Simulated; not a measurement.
Level of theory: DFT PBE, scalar-relativistic, plane waves, PAW. Settings: cutoff 420 eV, Γ-centred meshes spaced at most about 0.3 Å⁻¹, and about 0.25 Å⁻¹ or finer for metals (2π included), Gaussian smearing. No spin polarisation.

All energies are static (0 K, no zero-point motion).

Two forms of NbPS were relaxed alike.

A. Space group C2/m (No. 12), monoclinic, a = 9.207 Å, b = 3.381 Å, c = 7.266 Å, β = 117.7°. Around Nb lie 3 S at 2.48–2.56 Å, 5 P at 2.61–2.76 Å and 1 Nb at 3.00 Å; around P lie 5 Nb at 2.61–2.76 Å and 3 P at 2.79–2.89 Å; around S lie 3 Nb at 2.48–2.56 Å and 1 S at 2.53 Å.

B. Space group C2/m (No. 12), monoclinic, a = 8.739 Å, b = 3.288 Å, c = 7.645 Å, β = 118.0°. Nb is surrounded by 5 S at 2.54–2.75 Å, 3 P at 2.55–2.57 Å, 1 Nb at 3.04 Å and 2 Nb at 3.29 Å; P has 1 P at 2.30 Å, 3 Nb at 2.55–2.57 Å and 2 P at 2.69 Å; S is surrounded by 5 Nb at 2.54–2.75 Å, 1 S at 2.82 Å and 2 S at 3.01 Å.

Question: Which placement of the atoms is lower in energy, and by how much?

Answer: B is lower, by 19 meV/atom. The two share one framework of sites and differ in which element sits where. A has space group C2/m (No. 12), 16.7 Å³/atom and no gap on its mesh; B has space group C2/m (No. 12), 16.2 Å³/atom and no gap. Counting P or S atoms around Nb (for each partner element, those within 1.25 times its shortest distance or 1.15 times the sum of covalent radii, where it is the nearest in units of that sum or under 1.3), A and B both have Nb 8. B holds P–P pairs (shortest 2.30 Å); in A the shortest P–P distance is 2.79 Å. The denser one is the lower, and pressure would at first widen the difference. Both come from invented guesses. The lowest form computed isn't among them: it has space group Immm (No. 71), 16.4 Å³/atom, is reached from a cell as deposited in COD and lies 90 meV/atom below the best shown.

For metals, differences of a few meV/atom aren't resolved.
